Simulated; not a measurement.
Level of theory: DFT PBE, scalar-relativistic, plane waves, PAW. Settings: cutoff 420 eV, Γ-centred meshes spaced at most about 0.3 Å⁻¹, and about 0.25 Å⁻¹ or finer for metals (2π included), Gaussian smearing. Collinear spin in cells that started with moments and kept them past the coarse steps, no spin elsewhere.

Temperature and zero-point effects are left out. All come from trial cells, and lower structures may exist.

Question: Order these relaxed structures of VO₂ by energy, lowest first, with the energy over the lowest of them.
A.

```xyz
3
Lattice="2.8415 0.0000 0.0000 0.0000 2.8415 0.0000 0.0000 0.0000 3.6037" Properties=species:S:1:pos:R:3 pbc="T T T"
V     0.0000    0.0000    0.0000
O     0.0000    0.0000    1.8018
O     1.4207    1.4207    0.0000
```

B.

```xyz
3
Lattice="2.8311 0.0000 0.0000 0.0000 2.8311 0.0000 0.0000 0.0000 3.6996" Properties=species:S:1:pos:R:3 pbc="T T T"
V     0.0000    0.0000    0.1181
O     0.0000    0.0000    1.7842
O     1.4155    1.4155    3.6470
```

Answer: B (0 meV/atom), A (10 meV/atom). Forms: B P4mm; A P4/mmm. Counting O atoms around V (those within 1.25 times the shortest such distance or 1.15 times the sum of covalent radii; a plus sign parts nearer from farther groups): B has V 1+5; A has V 2+4.

For metals, differences of a few meV/atom aren't resolved. In such compounds of V a zero gap at this level may well be an artefact, since no Hubbard U is applied. In P4/mmm an odd number of electrons in the primitive cell allows no gap without spin; a larger cell or a magnetic state could open one. Trial moments died out on the coarse mesh in P4/mmm; another magnetic start might hold. Cells relaxed within their symmetry can be saddle points. The P4mm cell of VO2 came from shaking the P4/mmm one. The part of the Crystallography Open Database at hand lists VO2 in space groups No. 2, 10, 12, 14, 62 and others; no cell shown has one of them. Some candidate types were left out of the draw beforehand, so a known form may be missing.

Wall times with 3 atoms in the input, where recorded: PBE single point, 4.2 s; PBE cell relaxation (2 runs), 35 s to 2.9 min each. They ran on one thread of Intel Xeon Platinum 8375C (Ice Lake). Launch command: `dft run input.yaml --threads 1 --pin off --max-ram 2048MiB --backend cpu --events-out ev --progress --plain --runs-dir out`. The times give a sense of scale, and aren't a controlled comparison. The hosts were shared, so the times are rough. The program was a development build.
